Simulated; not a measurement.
The elements of this relaxed trial crystal are hidden behind letters.

```
lattice vectors (Å)
   3.2612    0.0000    0.0000
   0.0000    3.2612    0.0000
   0.0000    0.0000    7.6007
fractional positions
X 0.5000 0.5000 0.0000
Z 0.5000 0.0000 0.7251
Z 0.0000 0.5000 0.2749
Q 0.0000 0.0000 0.5000
```

All numbers below come from DFT PBE, scalar-relativistic, plane waves, PAW, and for the lanthanide a 4f-in-core norm-conserving potential. Cutoff 630 eV, Γ-centred 14×14×6 mesh (4-atom cell), Gaussian smearing of 0.10 eV, no spin polarisation.

* Space group: P-4m2 (No. 115)
* Conventional cell: a = 3.261 Å, c = 7.601 Å
* Volume per atom: 20.21 Å³
* Density: 8.10 g/cm³
* Energy over the elements: −0.55 eV/atom
* Gap on the 14×14×6 mesh of the 4-atom cell: 0 eV (a metal)

Energies are uncorrected and count from the elements' standard states at the same level.

Question: X is a lanthanide, Z is a d-block element of period 5 and Q is a p-block element of period 2. Which elements are they?

Answer: X = Dy, Z = Pd, Q = F, so the formula is DyPd2F. Density times volume gives a mean mass of 8.10 × 20.21/1.6605 = 98.6 u per atom, and this set has 98.6 u. Around Dy lie 4 Pd at 2.65 Å and 4 Dy at 3.26 Å; Pd is surrounded by 2 F at 2.36 Å and 2 Dy at 2.65 Å; F is surrounded by 4 Pd at 2.36 Å. Other sets within the hints have nearly the same mass, so mass alone doesn't settle it; this one was computed.

Trial moments died out on the coarse mesh, so the last step has no spin; another magnetic start might hold. Symmetry constrained the relaxation, so the result can be a saddle point. Another cell of DyPd2F relaxed alike, in P4/mmm, lies 0.60 eV/atom lower, so this cell isn't the stable form at this level.

The lanthanide is trivalent by construction, without f bands, f moments or other valences. The reference runs of the other elements, and any phases without the lanthanide, used 420 eV, which shifts energies against them by under 10 meV/atom. The lanthanide's reference is the lowest of its hcp, dhcp and fcc cells.

Wall-clock times with 4 atoms in the input, where recorded: PBE single point (3 runs), 9.7 to 33 s each; PBE cell relaxation (4 runs), 42 s to 4.8 min each. They ran on one thread of Intel Xeon at 2.7 GHz. Launch command: `dft run input.yaml --threads 1 --pin off --max-ram 2560MiB --backend cpu --events-out ev --progress --plain --runs-dir out`. The times give a sense of scale, and aren't a controlled comparison. The hosts were shared, so the times are rough. The program was a development build.
